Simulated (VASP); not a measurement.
Input of a VASP 6.6.1 run:

The input INCAR:

```
SYSTEM = EuN
ALGO = Normal ; EDIFF = 1E-7
ENCUT = 520 ; ISIF = 2
ISMEAR = 0 ; ISPIN = 2
LASPH = .True. ; LCHARG = .False.
LDAU = .True. ; LDAUJ = 0 0
LDAUL = 3 -1 ; LDAUPRINT = 1
LDAUTYPE = 2 ; LDAUU = 7 0
LMAXMIX = 6 ; LMIXTAU = .True.
LORBIT = 11 ; LREAL = .False.
LWAVE = .False. ; MAGMOM = 7 0
METAGGA = R2SCAN ; NBANDS = 22
NELM = 100 ; PREC = Accurate
SIGMA = 0.05
```

KPOINTS

```
k-points
0
Gamma
  7 7 7
  0 0 0
```

Contents of POSCAR:

```
EuN
1.0
    0.0000000000      2.5069990500      2.5069990500
    2.5069990500      0.0000000000      2.5069990500
    2.5069990500      2.5069990500      0.0000000000
Eu N
1 1
Direct
    0.5000000000      0.5000000000      0.5000000000
    0.0000000000      0.0000000000      0.0000000000
```

Potentials or basis: VASP PAW PBE potentials, release 64 (Eu, N).

Launch:

```bash
$ cat potpaw_PBE.64/Eu/POTCAR potpaw_PBE.64/N/POTCAR > POTCAR
$ mpirun -np 1 vasp_std > vasp.out
```

Q: Predict the band gap on the k mesh.

A: None (metal or under the smearing width).

Q: What does it give for the site moments?

A: Eu +6.35; N -0.53 μB.

Eigenvalues of the final occupation matrices:
```tsv
site	spin	trace	eigenvalues
site 1 f	1	6.53	0.87 0.87 0.87 0.98 0.98 0.98 0.98
site 1 f	2	0.03	0.00 0.00 0.00 0.00 0.01 0.01 0.01
```

Caveat: spin-orbit coupling is left out, which moves the levels of the heavy elements; a cell with one magnetic atom can't hold antiferromagnetic order, which such compounds often take. The state reached can hang on the start; a lower one may exist.

Timing: the r2SCAN+U single point behind this (2 atoms in its input) took 2.3 min of wall time on one MPI rank of Intel Xeon 6975P-C (Granite Rapids). The host was shared, so the time is rough.
